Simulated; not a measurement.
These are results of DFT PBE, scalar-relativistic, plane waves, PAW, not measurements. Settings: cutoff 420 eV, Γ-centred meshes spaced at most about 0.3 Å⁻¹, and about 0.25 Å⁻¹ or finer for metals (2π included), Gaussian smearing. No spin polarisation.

Each guess is relaxed in cell and atoms at zero pressure, on a coarse mesh first where it starts far from rest and then on a converged one. The steps can't lower the symmetry of the start, but it can rise. Energies are static (0 K, no zero-point motion).

Two unrelaxed guesses for Nb₂Si₂O:

A.

```
Nb Si O
1.0
     4.44000    0.00000    0.00000
     0.00000    4.44000    0.00000
     0.00000    0.00000    5.91006
Nb Si O
2 2 1
Direct
  0.00000 0.50000 0.50000
  0.50000 0.00000 0.50000
  0.00000 0.00000 0.00000
  0.00000 0.00000 0.50000
  0.50000 0.50000 0.50000
```

B.

```
Nb Si O
1.0
    -1.94805    1.94805    4.55633
     1.94805   -1.94805    4.55633
     1.94805    1.94805   -4.55633
Nb Si O
2 2 1
Cartesian
  0.0000 0.0000 3.3954
  0.0000 0.0000 5.7173
  0.0000 1.9480 2.2782
  1.9481 0.0000 2.2782
  0.0000 0.0000 0.0000
```

Problem. Where do they end, and which end is lower?

Solution. B ends lower, by 0.45 eV/atom. A: P4/mmm at 23.3 Å³/atom → P4/mmm at 19.3 Å³/atom; B: I4/mmm at 13.8 Å³/atom → I4/mmm at 14.7 Å³/atom. Counting Nb or Si atoms around O (for each partner element, those within 1.25 times its shortest distance or 1.15 times the sum of covalent radii, where it is the nearest in units of that sum or under 1.3), the end of A has O 4 and the end of B has O 8. The end of A holds Si–Si chains (shortest 2.25 Å); the end of B holds Si–Si nets (shortest 2.33 Å). End of A. Conventional cell: a = 4.629 Å, c = 4.499 Å. Nb has 2 O at 2.31 Å and 2 Si at 2.31 Å; Si on its first site is surrounded by 2 Si at 2.25 Å; O is surrounded by 4 Nb at 2.31 Å; 1 more site not described. End of B. Conventional cell: a = 3.289 Å, c = 13.557 Å. Around Nb lie 4 Si at 2.59 Å, 4 O at 2.71 Å, 1 Nb at 2.77 Å and 4 Nb at 3.29 Å; Si is surrounded by 4 Si at 2.33 Å and 4 Nb at 2.59 Å; O has 8 Nb at 2.71 Å.

Ends held by symmetry can be saddle points. Neither end is the lowest form computed: that has space group C2/m (No. 12) and lies 0.33 eV/atom below the better end. A magnetic state wasn't ruled out in cells without spin, among them I4/mmm, P4/mmm. Some candidate types were left out of the draw beforehand, so a known form may be missing.
